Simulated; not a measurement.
Computed with DFT PBE, scalar-relativistic, plane waves, PAW. Settings: cutoff 420 eV, Γ-centred meshes spaced at most about 0.3 Å⁻¹, and about 0.25 Å⁻¹ or finer for metals (2π included), Gaussian smearing. No spin polarisation.

Each guess is relaxed in cell and atoms at zero pressure, on a coarse mesh first where it starts far from rest and then on a converged one. The steps can't lower the symmetry of the start, but it can rise. Energies are static (0 K, no zero-point motion).

Two unrelaxed guesses for Si3S2:

A.

```
CELL_PARAMETERS angstrom
4.17394 0.00000 0.00000
-2.08697 3.61473 0.00000
0.00000 0.00000 6.60073
ATOMIC_POSITIONS crystal
Si 0.66667 0.33333 0.35726
Si 0.33333 0.66667 0.64274
Si 0.00000 0.00000 0.00000
S 0.66667 0.33333 0.76704
S 0.33333 0.66667 0.23296
```

B.

```
CELL_PARAMETERS angstrom
-2.52260 2.52260 4.34294
2.52260 -2.52260 4.34294
2.52260 2.52260 -4.34294
ATOMIC_POSITIONS crystal
Si 0.24614 0.24614 0.00000
Si 0.75386 0.75386 0.00000
Si 0.00000 0.00000 0.00000
S 0.50000 0.00000 0.50000
S 0.00000 0.50000 0.50000
```

Question: Which guess leads to the lower structure, and by how much?

Answer: A ends lower, by 261 meV/atom. A: P-3m1 at 19.9 Å³/atom → P-3m1 at 20.9 Å³/atom; B: I4/mmm at 22.1 Å³/atom → I4/mmm at 17.7 Å³/atom. Counting S atoms around Si (those within 1.25 times the shortest such distance or 1.15 times the sum of covalent radii; a plus sign parts nearer from farther groups; the shortest distance is added where it is long for a bond; a slash parts the counts of unlike sites), the end of A has Si 3+1 from 3.8 Å/6 and the end of B has Si 4/4 from 2.7 Å. The end of A holds Si–Si nets (shortest 2.27 Å); the end of B holds Si–Si chains (shortest 2.32 Å). End of A. Conventional cell: a = 3.454 Å, c = 10.131 Å. Si on a site of symmetry 3m is surrounded by 3 Si at 2.27 Å; Si on a site of symmetry -3m has 6 S at 2.38 Å; around S lie 3 Si at 2.38 Å. End of B. Conventional cell: a = 4.888 Å, c = 7.399 Å. Si on a site of symmetry 4mm has 1 Si at 2.32 Å, 1 Si at 2.54 Å and 4 S at 2.70 Å; Si on a site of symmetry 4/mmm has 4 S at 2.44 Å and 2 Si at 2.54 Å; around S lie 2 Si at 2.44 Å and 4 Si at 2.70 Å.

Ends held by symmetry can be saddle points. Neither end is the lowest form computed: that has space group P-1 (No. 2) and lies 119 meV/atom below the better end. Even the lowest of the cells shown lies +0.08 eV/atom against the elements. No dispersion correction is applied, so the spacing and binding between layers, chains or molecules are poorly described (P-3m1), and this can change margins and order among such cells. Some candidate types were left out of the draw beforehand, so a known form may be missing.
